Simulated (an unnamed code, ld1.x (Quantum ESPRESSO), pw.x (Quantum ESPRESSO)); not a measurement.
From atom to crystal: RRKJ potential for chromium (Cr)

Cr, norm-conserving RRKJ (Kleinman–Bylander form), made with ld1.x (Quantum ESPRESSO) 7.5 (PBE, scalar-relativistic). Core [Ar], reference 3d5.5 4s0.5 4p0. Waves: 4p (bound, empty): rc 5.08 bohr; 3d (bound): rc 2.00 bohr; 4s (bound): rc 2.20 bohr. Local part: the s channel. Core correction: a·sin(br)/r model core inside 1.55 bohr.

Crystal test: bcc Cr in pw.x 7.5, no spin, 16³ k-points, Fermi–Dirac smearing 0.01 Ry, cutoffs 75/300 Ry. The reference is all-electron LAPW (unnamed code) with the same functional, mesh and smearing; V0 and B0 come from Birch–Murnaghan fits to the pressures at five volumes. Errors are pseudo minus all-electron; Δ is the rms difference of the E(V) curves that follow from these fits, minima aligned, over ±6 % about the mean V0. Mesh and smearing are coarse, so the numbers serve the comparison and aren't converged zero-temperature values; the lattice is a test structure that the element need not adopt. Spin polarisation and strong correlation are left out, which matters for this element.

All-electron: a0 = 2.849 Å (V0 = 11.56 Å³/atom), B0 = 256.7 GPa.

Problem. How far does the potential miss the all-electron equation of state?

Solution. mean pressure error (GPa): +23.17. The pressure does not cross zero within the volumes sampled, so no fit is given. The largest radius (5.08 bohr) exceeds half the bond length (2.33 bohr), so the spheres overlap, which is one possible source of error among others. This is a poor potential for the solid. Atomic configuration tests: 1 of 7 tests not solved or not reliable.

| V (Å³/atom) | P all-electron (GPa) | P pseudo (GPa) |
| --- | --- | --- |
| 10.998 | 14.15 | 43.54 |
| 11.288 | 6.38 | 32.21 |
| 11.577 | -0.44 | 22.31 |
| 11.866 | -6.41 | 13.67 |
| 12.156 | -11.64 | 6.13 |

Problem. At the middle volume, how do free energy and pressure move when the wave cutoff is lowered (ecutrho kept at four times it)?

Solution.

```csv
cutoff (Ry),shift of F (meV/atom),shift of P (GPa)
34,+1449.7,-141.98
45,+26.7,-1.80
60,+5.9,-0.82
```

The run at the middle volume (145 k-points, 9 iterations) took about 11 s on one core of a shared host (Neoverse-V1, 64 threads, 495 GiB, load 30).
